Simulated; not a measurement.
Li3Sb in the BiF3-type structure, relaxed with r2SCAN: 5 runs in a PAW code, each a calculation of independent-particle optics. Space group Fm-3m (No. 225), cubic; a = 6.543 Å in the conventional setting, 17.51 Å³ an atom. Li has 4 Li at 2.83 Å and 4 Sb at 2.83 Å; Li has 8 Li at 2.83 Å and 6 Sb at 3.27 Å; Sb has 14 Li at 2.83–3.27 Å. Values at 0 K without nuclear motion; no magnetic order is allowed, and the phase may be a hypothetical one.

```yaml
crystal:
  lattice:
    - [0.00000, 3.27168, 3.27168]
    - [3.27168, 0.00000, 3.27168]
    - [3.27168, 3.27168, 0.00000]
  atoms:
    - { symbol: Li, position: [0.25000, 0.25000, 0.25000] }
    - { symbol: Li, position: [0.75000, 0.75000, 0.75000] }
    - { symbol: Li, position: [0.50000, 0.50000, 0.50000] }
    - { symbol: Sb, position: [0.00000, 0.00000, 0.00000] }
```

On meshes this coarse, single peaks can be features of the mesh. No local fields, no excitons; the zone sum runs over the cells of the mesh, and ε∞ includes the bands left out of the spectrum. Up to four peaks are listed, those above 15 % of the tallest and inside the complete range; the four can differ from row to row.

```json
{"functional": "PBE", "k mesh": "6×6×6", "broadening (eV)": "0.1", "scissors (eV)": "0.00", "range (eV)": "0–12", "direct gap on the mesh before scissors (eV)": "2.31", "ε∞ xx": "11.14", "ε∞ yy": "11.14", "ε∞ zz": "11.14", "complete up to (eV)": "2.7", "tallest peaks of mean ε₂ (eV)": "none"}
{"functional": "r2SCAN", "k mesh": "6×6×6", "broadening (eV)": "0.1", "scissors (eV)": "0.00", "range (eV)": "0–12", "direct gap on the mesh before scissors (eV)": "3.01", "ε∞ xx": "9.13", "ε∞ yy": "9.13", "ε∞ zz": "9.13", "complete up to (eV)": "3.1", "tallest peaks of mean ε₂ (eV)": "none"}
{"functional": "LDA", "k mesh": "6×6×6", "broadening (eV)": "0.1", "scissors (eV)": "0.00", "range (eV)": "0–12", "direct gap on the mesh before scissors (eV)": "2.25", "ε∞ xx": "11.16", "ε∞ yy": "11.16", "ε∞ zz": "11.16", "complete up to (eV)": "2.7", "tallest peaks of mean ε₂ (eV)": "none"}
{"functional": "PBE", "k mesh": "6×6×6", "broadening (eV)": "0.1", "scissors (eV)": "0.75 (to HSE06)", "range (eV)": "0–12", "direct gap on the mesh before scissors (eV)": "2.31", "ε∞ xx": "9.39", "ε∞ yy": "9.39", "ε∞ zz": "9.39", "complete up to (eV)": "3.4", "tallest peaks of mean ε₂ (eV)": "none"}
{"functional": "PBE+SOC", "k mesh": "6×6×6", "broadening (eV)": "0.1", "scissors (eV)": "0.00", "range (eV)": "0–12", "direct gap on the mesh before scissors (eV)": "2.11", "ε∞ xx": "11.16", "ε∞ yy": "11.16", "ε∞ zz": "11.16", "complete up to (eV)": "2.5", "tallest peaks of mean ε₂ (eV)": "none"}
```

The fundamental gap is indirect (0.72 eV with PBE on 6×6×6); the table holds the direct one.

Only the levels marked +SOC include spin-orbit coupling.

Run times: 5 timed runs behind this (inputs of 4 atoms) took 4.1 to 28 s of wall time each (median 4.4 s), on 4 threads of Arm Neoverse N1. Launch command: `dft run input.yaml --threads 4 --pin off --max-ram 3686MiB --backend cpu --events-out ev --progress --plain --runs-dir out`. The hosts were shared, so the times are rough. The program was a development build.
